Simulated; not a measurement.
Calculated with an electronic-structure code: GeBr₂, single run

Input:

```yaml
crystal:
  lattice:
    - [1.877041, 3.251126, 0.0]
    - [-1.877041, 3.251126, 0.0]
    - [0.0, 0.0, 6.081068]
  atoms:
    - { symbol: Ge, position: [0.0, 0.0, 0.0] }
    - { symbol: Br, position: [0.3333, 0.3334, 0.25] }
    - { symbol: Br, position: [0.3334, 0.3333, 0.75] }
  symmetry: { tolerance: 0.0003 }
kpoints:
  mp_grid: { grid: [6, 6, 3], shift: [0, 0, 0] }
magnetization:
  spin_polarized: true
  initial_magnetization: 40
scf:
  occupations: { method: fermi_dirac, width: 0.0296 }
  max_iter: 100
hamiltonian:
  pseudopotentials: { kind: paw }
  xc: pbe
basis:
  ecutwfc: 420
output:
  forces: true
  stress: true
  eigenvalues: true
```

Run with:

```bash
dft run input.yaml --threads 1 --pin off --max-ram 2560MiB --backend cpu --events-out ev --progress --plain --runs-dir out
```

Origin of the cell: a known structure type with other elements, at an estimated volume, so it need not be a known compound.

Output (shortened):

```
SCF iter   1: F=—  HF=-9811.773069 eV  Δρ=7.26e-1  dr2=2.43e0  dr2_m=3.58e2  M=3.035 μB ∫|m|=3.043 μB  defer=27
SCF iter   2: F=—  HF=-9834.971491 eV  Δρ=5.14e-1  dr2=6.74e-1  dr2_m=1.80e2  M=1.980 μB ∫|m|=1.995 μB  defer=280
SCF iter   3: F=—  HF=-9847.526254 eV  Δρ=3.65e-1  dr2=8.76e-2  dr2_m=9.05e1  M=0.654 μB ∫|m|=0.755 μB  defer=280
SCF iter   4: F=—  HF=-9854.474144 eV  Δρ=2.59e-1  dr2=1.76e-1  dr2_m=4.53e1  M=0.055 μB ∫|m|=0.336 μB  defer=285
[… 7 lines left out …]
SCF iter  12: F=—  HF=-9861.585451 eV  Δρ=2.52e-5  dr2=9.84e-8  dr2_m=3.53e-7  M=0.000 μB ∫|m|=0.001 μB  defer=287
SCF iter  13: F=—  HF=-9861.585452 eV  Δρ=1.83e-6  dr2=4.34e-9  dr2_m=1.29e-9  M=0.000 μB ∫|m|=0.000 μB
SCF iter  14: F=—  HF=-9861.585452 eV  Δρ=6.81e-7  dr2=1.21e-10  dr2_m=1.49e-10  M=0.000 μB ∫|m|=0.000 μB
SCF iter  15: F=-9861.585452 eV  HF=-9861.585452 eV  Δρ=2.08e-7  dr2=1.42e-11  dr2_m=1.55e-11  M=0.000 μB ∫|m|=0.000 μB
WARN: the starting moments were not kept: the SCF closed with an absolute magnetisation of 5.0e-6 μB, where they sum to 40 μB in size (3 sites). That is at most 0.1 of that sum. Measured as d […]
SCF 1 converged in 15 iterations: F = -9861.585452 eV  dr2 = 1.42e-11
SCF converged after 15 iterations
Magnetization: 0.0000 μB (14.0000 up, 14.0000 down)
Absolute magnetization: 0.0000 μB (∫|ρ↑−ρ↓|, with the PAW one-centre terms)
Spin contamination: 0.0000 ħ² per cell (⟨S²⟩ above its minimum at these occupations)
Per-site moments (μB) at R_I (Å): [(-5.389e-7, 1.092067), (3.700e-7, 1.092067), (3.700e-7, 1.092067)]
Free energy (F): -9861.585452 eV
[… 18 lines left out …]
  Σ components = -9861.585452   (vs F -9861.585452, Δ=0.00e0)
--- Forces (eV/Å), atoms counted from 1 ---
  atom   1  Ge    -0.000000    -0.000000    -0.000000
  atom   2  Br     0.000000     0.000000     1.722743
  atom   3  Br     0.000000     0.000000    -1.722743
  max |Σ_I F_I| component: 2.22e-16 eV/Å
--- Stress (GPa, compression-positive) ---
       11.090036       0.000000      -0.000000
        0.000000      11.090036      -0.000000
       -0.000000      -0.000000      26.977161
  P = ⅓ Tr σ = 16.3857 GPa (163.857 kbar)
```

Question: Why shouldn't this run be trusted?

Answer: It holds an impossible spin: `magnetization` typed as { spin_polarized: true, initial_magnetization: 40 }. Self-consistency was reached. It reached the result of a sound input all the same, in 15 SCF iterations against 7.

Time: 13 s on 1 thread of Arm Neoverse V1, with other jobs on the host, peak memory 0.34 GiB, from the program's own first density.
